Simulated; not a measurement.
Level of theory: DFT PBE, scalar-relativistic, plane waves, PAW. All cells share a 420 eV cutoff and Γ-centred k meshes spaced at most about 0.3 Å⁻¹ (about 0.25 or finer for metals, 2π included). No spin polarisation.

All energies are static (0 K, no zero-point motion).

Two forms of ZrSi₄Pd were relaxed alike.

A.

```xyz
6
Lattice="4.3585 0.0000 0.0000 -2.1793 3.7746 0.0000 0.0000 0.0000 5.7390" Properties=species:S:1:pos:R:3 pbc="T T T"
Zr    0.0000    0.0000    0.0000
Si    0.0000    2.5164    4.1000
Si    0.0000    2.5164    1.6389
Si    2.1793    1.2582    1.6389
Si    2.1793    1.2582    4.1000
Pd    0.0000    0.0000    2.8695
```

B.

```xyz
6
Lattice="3.0348 0.0000 0.0000 -1.5174 2.6282 0.0000 0.0000 0.0000 12.0300" Properties=species:S:1:pos:R:3 pbc="T T T"
Zr    0.0000    0.0000    6.0150
Si    1.5174    0.8761    1.8510
Si    0.0000    1.7521    3.7624
Si    0.0000    1.7521    8.2676
Si    1.5174    0.8761   10.1790
Pd    0.0000    0.0000    0.0000
```

**Question.** Which form is favoured at zero pressure, and by what margin per atom?

**Answer.** B is lower, by 18 meV/atom. A has space group P6/mmm (No. 191), 15.7 Å³/atom and no gap on its mesh; B has space group P-6m2 (No. 187), 16.0 Å³/atom and no gap. Counting Si atoms around Pd and Zr (those within 1.25 times the shortest such distance or 1.15 times the sum of covalent radii), A has Zr 12, Pd 12 and B has Zr 6, Pd 6. A holds Si–Si nets (shortest 2.46 Å); in B the shortest Si–Si distance is 2.59 Å, near bonding range too. Both come from invented guesses. The lowest form computed isn't among them: it has space group P4/mmm (No. 123), 15.5 Å³/atom and lies 197 meV/atom below the best shown.

The k mesh leaves some 4 meV/atom of noise in the energy of each metallic cell. Cells relaxed within their symmetry can be saddle points. Some structure types and database cells were kept out of the candidates from the start, so a known form may be missing.
